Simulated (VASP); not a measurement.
A run of VASP 6.6.1 is set up as follows.

File INCAR:

```
ALGO = Normal ; EDIFF = 1E-7
EDIFFG = -0.005 ; ENCUT = 600
GGA = PE ; IBRION = 2
ISIF = 3 ; ISMEAR = 0
LASPH = T ; LCHARG = F
LREAL = F ; LWAVE = F
NELM = 80 ; NSW = 80
PREC = Accurate ; PSTRESS = 60.0
SIGMA = 0.05
```

The input KPOINTS:

```
k-points
0
Gamma
  12 12 12
```

The input POSCAR:

```
LaTe
1.0
    3.8372151394      0.0000000000      0.0000000000
    0.0000000000      3.8372151394      0.0000000000
    0.0000000000      0.0000000000      3.8372151394
La Te
1 1
Direct
    0.0000000000      0.0000000000      0.0000000000
    0.5000000000      0.5000000000      0.5000000000
```

Potentials or basis: VASP PAW PBE potentials, release 64 (La, Te).

Command:

```console
$ cat potpaw_PBE.64/La/POTCAR potpaw_PBE.64/Te/POTCAR > POTCAR
$ mpirun -np 1 vasp_std > vasp.out
```

**Question.** Estimate the relaxed cell.

**Answer.** a = 3.825 Å, b = 3.825 Å, c = 3.825 Å, α = 90.00°, β = 90.00°, γ = 90.00°.

**Question.** Predict the space group after relaxing (to 0.05 Å).

**Answer.** Pm-3m (No. 221).

**Question.** Estimate the band gap on the k mesh.

**Answer.** None (metal or under the smearing width).

**Question.** What does it give for the relaxed volume?

**Answer.** 27.97 Å³/atom.

The path:
```tsv
step	energy change (eV)	largest force (eV/Å)	pressure (GPa)	volume (Å³)
1	0.0000	0.0000	5.20	56.50
2	0.0433	0.0000	6.90	55.35
3	0.0195	0.0000	6.00	55.94
```

Caveat: the cell is relaxed towards a set pressure, so the enthalpy falls and the energy may rise. The run has no spin-orbit coupling, so splittings on La, Te are missing.

Cost: the PBE cell relaxation behind this (2 atoms in its input) took 3.7 min on one MPI rank of AMD EPYC 7R43 (Zen 3). The host was shared with other jobs, which can slow a run.
